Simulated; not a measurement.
# CsH: a single-point run

Wanted: a converged single-point run for CsH, and a check of what comes out. The structure is shown as the input types it.

Computed with an electronic-structure code (density functional or hybrid calculation with the settings of its input, plane waves, unless a step's input says otherwise).

4 further runs of the same task are left out: 4 that didn't finish.

## 1. The starting structure

The structure is cubic, space group Fm-3m (No. 225). Conventional cell: a = 6.379 Å, b = 6.379 Å, c = 6.379 Å, α = 90.00°, β = 90.00°, γ = 90.00°. Cs (site symmetry m-3m) is surrounded by 6 H at 3.19 Å. Around H (site symmetry m-3m) lie 6 Cs at 3.19 Å.

As a file:

```xyz
2
Lattice="0.0000 3.1893 3.1893 3.1893 0.0000 3.1893 3.1893 3.1893 0.0000" Properties=species:S:1:pos:R:3 pbc="T T T"
Cs    0.0000    0.0000    0.0000
H     3.1893    3.1893    3.1893
```

## 2. The calculation

Input file input.yaml:

```yaml
crystal:
  lattice:
    - [0.0, 3.1892664411, 3.1892664411]
    - [3.1892664411, 0.0, 3.1892664411]
    - [3.1892664411, 3.1892664411, 0.0]
  atoms:
    - { symbol: Cs, position: [0.0, 0.0, 0.0] }
    - { symbol: H, position: [0.5, 0.5, 0.5] }
kpoints:
  mp_grid: { grid: [6, 6, 6] }
hamiltonian:
  xc: pbe
scf:
  occupations: { method: methfessel_paxton, width: 1.5 }
  n_extra_bands: 4
output:
  forces: true
  stress: true
  eigenvalues: true
```

Command:

```bash
$ dft run input.yaml --threads 4 --pin off --max-ram 3686MiB --backend cpu --events-out ev --progress --plain --runs-dir out
```

**Question.** How will this run end, and is anything wrong with its input?

This run ends as converged. Convergence says nothing about whether the input makes sense.

In the input, scf.occupations.width is 1.5. The width is far wider than usual, so occupations near the Fermi level are blurred and the entropy term grows.

The test: set scf.occupations.width to 0.2.

Of two timed runs behind this (inputs of 2 atoms), the shorter took 0.3 s of wall time and the longer 0.32 s, on 4 threads (processor not recorded). The program was a development build.
